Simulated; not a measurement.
**rocksalt-structured EuN**

Level of theory: DFT, r²SCAN, scalar-relativistic, collinear spin; plane waves to 500 eV with PAW datasets, Γ-centred 12×12×12 mesh, 0.05 eV Gaussian smearing. The datasets are the program's generated set soft_2.

```
Eu N
1.0
     0.00000    2.52027    2.52027
     2.52027    0.00000    2.52027
     2.52027    2.52027    0.00000
Eu N
1 1
Direct
  0.50000 0.50000 0.50000
  0.00000 0.00000 0.00000
```

The start was a prototype's sites filled with these elements; the Crystallography Open Database holds the compound in this structure.

Magnetic state: ferromagnetic, site spin moments Eu 6.24; N -0.46 μB.

The run above is the reference. The same cell was run again with other input settings; several of them aren't fit for production, so the rows show the settings' effect and aren't properties of the material.

```tsv
keys changed	outcome	ΔE (meV/atom)	P (GPa)	gap on the mesh (eV)	cell moment (μB)	largest force component (eV/Å)	SCF iterations	rough core-seconds	new warnings
none (reference)	converged	0.0	0.0	metal	6.00	0.000	–	–	–
scf.initial_density.chi_scale: 0.0	converged	0.0	0.0	metal	6.00	0.000	22	110	given moment on shells
```

ΔE is the energy with the smearing extrapolated to zero. It is left out where the change alters the Hamiltonian or the spin treatment. The varied runs start from atomic densities (corrected by the program's trained start where that serves), with the default search for lower states unless a row changes it, while the reference went on from a saved state, so a magnet may end in another state whatever the setting.

What happens with these changes: hamiltonian.pseudopotentials: {"kind": "nc", "accuracy": "standard"}; scf.eigensolver.kind: "davidson"?

outcome refused, SCF iterations 0, rough core-seconds 0.1.

2 further runs (cut off, refused for memory, with changed atoms or starts, or in doubt) are left out.

Of the reference: Without a U the 4f levels of Eu lie too near the Fermi level, so their share of the states there, and what hangs on it, is overstated. For elements this heavy, spin–orbit coupling would shift levels and gaps; it isn't included here. The run wasn't fully tested for a lower electronic state. Site moments are of spin, integrated over atomic spheres. For an f⁶ shell, the formal count of Eu here, Hund's rules give L = S = 3 and J = 0, a non-magnetic ion. Spin-polarised DFT, with or without U, favours a large spin moment instead, a known failure, so moments and magnetic energies here aren't predictions.

Hardware used for the timed run behind this: 2 threads of Arm Neoverse V1. The host was shared with other jobs. The program was a development build.
